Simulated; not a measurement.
## From the elastic tensor of ZnBrF to moduli and sound speeds

The calculation used DFT PBEsol, scalar-relativistic, plane waves, PAW. Settings: 420 eV plane-wave cutoff, Γ-centred 9×9×9 mesh, fixed occupations. No spin polarisation.

Symmetry: R3m, No. 160, trigonal system. The conventional cell has a = 3.467 Å, b = 3.467 Å, c = 16.029 Å, α = 90.00°, β = 90.00°, γ = 120.00°. Zn (site symmetry 3m) is surrounded by 3 F at 2.18 Å. Br (site symmetry 3m) is surrounded by 3 Zn at 2.52 Å. F (site symmetry 3m) is surrounded by 3 Zn at 2.18 Å.

This structure is a trial: an element of a database structure was replaced and the cell relaxed, so another structure or a mixture of phases may lie lower. The crystal is built of layers and no dispersion correction was added, so the binding between them is poorly described, and with it their spacing and whatever depends on it.

Relaxed-ion constants (GPa, on the Cartesian axes of the calculation):
C11 = 75.4, C12 = 55.2, C13 = 7.2, C14 = -2.6, C22 = 75.4, C23 = 7.2, C24 = 2.6, C33 = 8.0, C44 = 3.3, C55 = 3.3, C56 = -2.6, C66 = 10.1 GPa; the others vanish.

Density 4.904 g/cm³; 3 atoms in 55.62 Å³.

The values that follow are for a polycrystal of randomly turned grains, by Hill's mean where one number stands. In a crystal this anisotropic the Voigt and Reuss bounds lie far apart, so Hill's mean and the sound speeds and Debye temperature from it are rough.

With S = C⁻¹: B_V = (C11+C22+C33+2(C12+C13+C23))/9, G_V = (C11+C22+C33−C12−C13−C23+3(C44+C55+C66))/15, 1/B_R = S11+S22+S33+2(S12+S13+S23), 15/G_R = 4(S11+S22+S33−S12−S13−S23)+3(S44+S55+S66); Hill is their mean. Then v_l = √((B+4G/3)/ρ), v_t = √(G/ρ), v_m = [(2/v_t³+1/v_l³)/3]^(−1/3) and Θ = (ħ/k_B)·v_m·(6π²n/V)^(1/3) for n atoms in the volume V; E = 9BG/(3B+G), ν = (3B−2G)/(2(3B+G)) and A^U = 5G_V/G_R + B_V/B_R − 6.

| Item | Value |
| --- | --- |
| Bulk modulus, Voigt / Reuss / Hill | 33.1 / 8.0 / 20.5 GPa |
| Shear modulus, Voigt / Reuss / Hill | 9.3 / 4.1 / 6.7 GPa |
| Young's modulus | 18 GPa |
| Poisson ratio | 0.353 |
| Pugh ratio B/G | 3.07 |
| Universal anisotropy index | 9.45 |
| Longitudinal and transverse sound speeds | 2452 and 1169 m/s |
| Debye temperature from the mean sound speed | 148 K |

The PBEsol elastic-constant run behind this (3 atoms in its input) took 6.6 min of wall time on one thread (processor not recorded). The program was a development build.
